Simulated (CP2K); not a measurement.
## TiAs: equation of state with PBEsol

TiAs:

```xyz
2
Lattice="4.0752 0.0000 0.0000 2.0376 3.5292 0.0000 2.0376 1.1764 3.3274" Properties=species:S:1:pos:R:3 pbc="T T T"
Ti    0.0000    0.0000    0.0000
As    6.1127    3.5292    2.4955
```

The cell was built by a generator and needn't be a form met in nature.

```json
{
 "Program": "CP2K 2026.2",
 "Task": "equation of state",
 "Functional": "PBEsol",
 "Potentials or basis": "POTENTIAL_UZH Ti GTH-PBE-q12, As GTH-PBE-q5; TZVP-MOLOPT-PBE-GTH basis",
 "Density cutoff": "6123 eV",
 "k mesh": "8 × 8 × 8",
 "Occupations": "fermi-dirac, width 0.05 eV",
 "Spin": "no spin polarisation",
 "SCF solver": "diagonalisation with k points",
 "Quickstep method": "GPW",
 "EPS_DEFAULT": "1.0E-9",
 "EPS_SCF": "1.0E-6",
 "MAX_SCF": "100",
 "SCF_GUESS": "ATOMIC",
 "k points reduced by the point group": "yes",
 "Mesh centred on Gamma": "yes",
 "CHOLESKY": "OFF",
 "EPS_EIGVAL": "1.0E-7",
 "MIXING METHOD": "BROYDEN_MIXING",
 "MIXING ALPHA": "0.4",
 "NBUFFER": "8",
 "NGRIDS": "5",
 "Basis sets": "Ti TZVP-MOLOPT-PBE-GTH-q12, As TZVP-MOLOPT-PBE-GTH-q5",
 "Potentials": "Ti GTH-PBE-q12 of POTENTIAL_UZH, As GTH-PBE-q5 of POTENTIAL_UZH",
 "ADDED_MOS": "[13]",
 "REL_CUTOFF (Ry)": "60 Ry",
 "MIXING BETA (1/bohr)": "1.5 1/bohr",
 "CUTOFF of the grids": "450 Ry"
}
```

```yaml
Equilibrium_volume: 23.48 Å³/atom
Bulk_modulus: 78 GPa
Pressure_derivative_of_the_bulk_modulus: 4.0
```

Energy against volume, from the lowest point:
| volume (Å³/atom) | energy (meV/atom) |
| --- | --- |
| 22.491 | 10.95 |
| 22.970 | 2.81 |
| 23.448 | 0.00 |
| 23.927 | 2.00 |
| 24.405 | 8.35 |
| 24.884 | 18.62 |
| 25.363 | 32.43 |

All runs of the series together: 2.8 min on 1 thread of Arm Neoverse V2 (shared host).

Caveat: the potentials were made for another functional, which shifts forces and pressure; the basis of atomic orbitals isn't converged, which shifts pressures, moduli and gaps.
